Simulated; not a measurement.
**Energy ranking of Al3BP4 structures**

Theory: DFT PBE, scalar-relativistic, plane waves, PAW. Settings: cutoff 420 eV, Γ-centred meshes spaced at most about 0.3 Å⁻¹ (2π included), Gaussian smearing. No spin polarisation.

Formation energies are uncorrected and refer to the elements' standard structures at the same level. The references include black phosphorus.

All energies are static (0 K, no zero-point motion). Only the structures computed here compete, so a lower one can exist. Kohn–Sham gaps at this level usually fall short of measured ones. The reference form of P is held partly by dispersion forces, which this level lacks.

Invented guesses were relaxed alike, and ends that match in structure were merged. ΔE counts from the first row. Coordination counts P atoms around Al and B (those within 1.25 times the shortest such distance or 1.15 times the sum of covalent radii, 1.27 where that leaves under three; a plus sign parts nearer from farther groups). The ends were matched against large subsets of the Crystallography Open Database and the Materials Project, so a missing match doesn't prove that a structure is unreported.

```tsv
#	reached from	type and space group	atoms	Å³/atom	coordination	ΔE (meV/atom)	gap on mesh (eV)	in databases
1	a cell proposed by chemical analogy	Pmn2_1 (No. 31)	16	18.3	Al 4, B 4	0	1.30	no match
2	Al and B ordered on zinc blende sites	I-42m (No. 121)	8	18.3	Al 4, B 4	8	1.14	no match
3	Al and B ordered on zinc blende sites	Pmm2 (No. 25)	8	18.4	Al 4, B 4	41	1.00	no match
4	Al and B ordered on zinc blende sites	P-43m (No. 215)	8	18.4	Al 4, B 4	55	1.04	no match
5	Al and B ordered on zinc blende sites	P-4m2 (No. 115)	8	18.4	Al 4, B 4	78	0.97	no match
6	a cell proposed by chemical analogy	R3m (No. 160)	8	18.6	Al 4, B 1+3	96	1.11	no match
7	Al and B ordered on wurtzite sites	P3m1 (No. 156)	8	18.6	Al 4, B 1+3	107	0.90	no match
```

The lowest: Space group Pmn2_1 (No. 31), orthorhombic, a = 7.431 Å, b = 6.433 Å, c = 6.119 Å. Al on a site of symmetry m is surrounded by 4 P at 2.38–2.43 Å; Al on a site of symmetry 1 is surrounded by 4 P at 2.35–2.39 Å; around B lie 4 P at 2.00–2.02 Å; P on a site of symmetry m has 1 B at 2.02 Å and 3 Al at 2.35–2.38 Å; P on a site of symmetry 1 is surrounded by 1 B at 2.02 Å and 3 Al at 2.38–2.43 Å; 1 more site not described. Its energy over the elements is −0.475 eV/atom. Whether it is stable depends on the other phases of the system, which aren't compared here. An observed structure of this formula, if there is one, may be missing.

```cif
data_structure
_symmetry_space_group_name_H-M 'P 1'
_symmetry_Int_Tables_number 1
_cell_length_a 7.4313
_cell_length_b 6.4330
_cell_length_c 6.1194
_cell_angle_alpha 90.000
_cell_angle_beta 90.000
_cell_angle_gamma 90.000
_cell_volume 292.54
loop_
_atom_site_label
_atom_site_type_symbol
_atom_site_fract_x
_atom_site_fract_y
_atom_site_fract_z
_atom_site_occupancy
Al1 Al 0.50000 0.84648 0.99766 1
Al2 Al 0.74751 0.67278 0.49896 1
Al3 Al 0.25249 0.67278 0.49896 1
Al4 Al 0.00000 0.15352 0.49766 1
Al5 Al 0.24751 0.32722 0.99896 1
Al6 Al 0.75249 0.32722 0.99896 1
B1 B 0.00000 0.82881 0.99839 1
B2 B 0.50000 0.17120 0.49839 1
P1 P 0.00000 0.82135 0.32782 1
P2 P 0.22102 0.68077 0.88772 1
P3 P 0.77898 0.68077 0.88772 1
P4 P 0.50000 0.87863 0.38775 1
P5 P 0.50000 0.17865 0.82783 1
P6 P 0.72102 0.31923 0.38772 1
P7 P 0.27898 0.31923 0.38772 1
P8 P 0.00000 0.12137 0.88775 1
```

The second: Space group I-42m (No. 121), tetragonal, a = 5.283 Å, c = 10.474 Å. Around Al on a site of symmetry -4 lie 4 P at 2.36 Å; Al on a site of symmetry -42m is surrounded by 4 P at 2.42 Å; around B lie 4 P at 2.02 Å; P is surrounded by 1 B at 2.02 Å and 3 Al at 2.36–2.42 Å. Counting P atoms around Al and B, the first and the second both have Al 4, B 4. Shaken at random and relaxed again, row 2 came back. Shaken at random and relaxed again, row 7 came back. Cells without such a test can be saddle points.

```yaml
crystal:
  lattice:
    - [-2.64161, 2.64161, 5.23724]
    - [2.64161, -2.64161, 5.23724]
    - [2.64161, 2.64161, -5.23724]
  atoms:
    - { symbol: Al, position: [0.25000, 0.75000, 0.50000] }
    - { symbol: Al, position: [0.75000, 0.25000, 0.50000] }
    - { symbol: Al, position: [0.50000, 0.50000, 0.00000] }
    - { symbol: B, position: [0.00000, 0.00000, 0.00000] }
    - { symbol: P, position: [0.10478, 0.10478, 0.43745] }
    - { symbol: P, position: [0.66732, 0.66732, 0.56255] }
    - { symbol: P, position: [0.33268, 0.89522, 0.00000] }
    - { symbol: P, position: [0.89522, 0.33268, 0.00000] }
```

Some types were kept out of the candidates beforehand, so the set may lack a known form.
